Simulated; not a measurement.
Theory: DFT PBE, scalar-relativistic, plane waves, PAW. Settings: cutoff 420 eV, Γ-centred meshes spaced at most about 0.3 Å⁻¹ (2π included), Gaussian smearing. No spin polarisation in the final relaxations.

Temperature and zero-point effects are left out.

Two forms of SnSe were relaxed alike.

A.

```yaml
crystal:
  lattice:
    - [6.16265, 0.00000, 0.00000]
    - [3.05001, 6.45458, 0.00000]
    - [3.05429, -0.04101, 6.46899]
  atoms:
    - { symbol: Sn, position: [0.31354, 0.77443, 0.63429] }
    - { symbol: Sn, position: [0.71893, 0.22551, 0.36571] }
    - { symbol: Sn, position: [0.08499, 0.63382, 0.22759] }
    - { symbol: Sn, position: [0.94678, 0.36616, 0.77234] }
    - { symbol: Se, position: [0.55224, 0.63263, 0.23034] }
    - { symbol: Se, position: [0.41580, 0.36743, 0.76975] }
    - { symbol: Se, position: [0.78268, 0.77083, 0.63546] }
    - { symbol: Se, position: [0.18504, 0.22919, 0.36452] }
```

B.

```yaml
crystal:
  lattice:
    - [-5.43282, 5.43282, 3.06064]
    - [5.43282, -5.43282, 3.06064]
    - [5.43282, 5.43282, -3.06064]
  atoms:
    - { symbol: Sn, position: [0.37602, 0.87602, 0.25204] }
    - { symbol: Sn, position: [0.62398, 0.12398, 0.74796] }
    - { symbol: Sn, position: [0.87602, 0.62398, 0.50000] }
    - { symbol: Sn, position: [0.12398, 0.37602, 0.50000] }
    - { symbol: Se, position: [0.36866, 0.13134, 0.50000] }
    - { symbol: Se, position: [0.63134, 0.86866, 0.50000] }
    - { symbol: Se, position: [0.86866, 0.36866, 0.23732] }
    - { symbol: Se, position: [0.13134, 0.63134, 0.76268] }
```

Problem. Which form is favoured at zero pressure, and by what margin per atom?

Solution. A is lower, by 39 meV/atom. A has space group P1 (No. 1), 32.2 Å³/atom and a gap of 1.00 eV on its mesh; B has space group I4/mcm (No. 140), 45.2 Å³/atom and a gap of 1.17 eV. Counting Se atoms around Sn (those within 1.25 times the shortest such distance or 1.15 times the sum of covalent radii; a plus sign parts nearer from farther groups), A has Sn 3+2 and B has Sn 2+2. In A, around Sn on its first site lie 3 Se at 2.77–2.88 Å and 2 Se at 3.28–3.43 Å; Sn on its second site is surrounded by 3 Se at 2.77–2.88 Å and 2 Se at 3.28–3.43 Å; Se on its first site is surrounded by 3 Sn at 2.77–2.88 Å and 2 Sn at 3.28–3.42 Å; 5 more sites not described. In B, Sn has 2 Se at 2.78 Å and 2 Se at 3.06 Å; Se is surrounded by 2 Sn at 2.78 Å and 2 Sn at 3.06 Å. Both come from invented guesses. The part of the Crystallography Open Database at hand lists SnSe in space groups No. 62, 63, 225; no cell shown has one of them.

Weakly bound directions are ill-defined at this level, which has no dispersion term (P1, I4/mcm), and this can change margins and order among such cells. Kohn–Sham gaps at this level usually fall short of measured ones. Cells relaxed within their symmetry can be saddle points. The P1 cell of SnSe came from shaking the I4/mcm one.

The lower-energy form A is also much the denser, and its Sn gains a third short bond to Se, whereas Sn in B has two short bonds and two distinctly weaker contacts at 3.06 Å. Both patterns are typical of Sn(II): mixing of Sn 5s and 5p with Se 4p produces a stereochemically active lone pair, which favours a few short bonds on one side and leaves weak contacts or empty space on the other. The additional short bond probably accounts for much of A's advantage, while the open volume of B may reflect lone-pair crowding as well as missing dispersion attraction. That attraction would generally favour the denser A. The slightly wider gap of B is consistent with narrower bands in a less connected framework.

The descent from I4/mcm to P1 doesn't by itself establish a soft mode, since the shake may have carried the cell over a barrier. Nor does the 39 meV/atom make A the ground state: SnSe ordinarily adopts a denser, layered orthorhombic structure, which is absent from this comparison.

Of two of the runs behind this (PBE cell relaxation; inputs of 8 atoms), the shorter took 35 s of wall time and the longer 2 min, on 4 threads of Intel Xeon Platinum 8259CL (Skylake/Cascade Lake). Launch command: `dft run input.yaml --threads 4 --pin off --max-ram 8192MiB --backend cpu --events-out ev --progress --plain --runs-dir out`. The hosts were shared with other jobs. The program was a development build.
